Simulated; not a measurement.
# ScGa₅ polymorphs, one row open

Theory: DFT PBE, scalar-relativistic, plane waves, PAW. All cells share a 420 eV cutoff and Γ-centred k meshes spaced about 0.3 Å⁻¹ or finer (0.25 for metals, 2π included). No spin polarisation.

Temperature and zero-point effects are left out. Rows are sorted by volume; energies count from the lowest form computed. Coordination counts all near atoms (those within 1.25 times the shortest distance at each site; a plus sign parts nearer from farther groups; a slash parts the counts of unlike sites).

```tsv
row	form	source	atoms	coordination	V (Å³/atom)	gap on mesh (eV)	ΔE (meV/atom)
1	P6/mmm	invented	6	Sc 14, Ga 11/14	17.9	0	14
2	Cmmm	invented	6	Sc 12, Ga 12	18.0	0	28
3	P6_322	invented	12	Sc 12, Ga 12	18.6	0	67
4	F-43m	invented	6	Sc 16, Ga 6+6/16	18.6	0	?
5	P4/mmm	invented	6	Sc 12, Ga 1+8/12	18.7	0	0
6	P-6m2	invented	6	Sc 12, Ga 12	19.4	0	168
```

The cell of row 4:

Space group F-43m (No. 216). a = 7.645 Å, b = 7.645 Å, c = 7.645 Å, α = 90.00°, β = 90.00°, γ = 90.00°
```
atom  site  symmetry       x       y       z
  Sc    4b      -43m  0.5000  0.0000  0.0000
  Ga   16e       .3m  0.3752  0.3752  0.1248
  Ga    4d      -43m  0.2500  0.2500  0.7500
```

Question: How far above the lowest form does the open row lie?

Answer: 108 meV/atom, which puts it above row 3 and below row 6. Counting all near atoms, row 4 has Sc 16, Ga 6+6/16 and the lowest form (row 5) has Sc 12, Ga 1+8/12.

An observed structure of this formula, if there is one, may be missing.

Cells relaxed within their symmetry can be saddle points. Some candidate types were left out of the draw beforehand, so a known form may be missing.

Wall-clock times, where recorded: PBE cell relaxation (12 runs, 6 to 12 atoms), 15 s to 7.5 min each on one thread; PBE phonon run, 7.8 min on 3 threads. They ran on Arm Neoverse V2. Launch command of the longest: `dft run input.yaml --threads 3 --pin off --max-ram 7680MiB --backend cpu --events-out ev --progress --plain --runs-dir out`. This isn't a like-for-like benchmark. The hosts were shared with other jobs. The program was a development build.
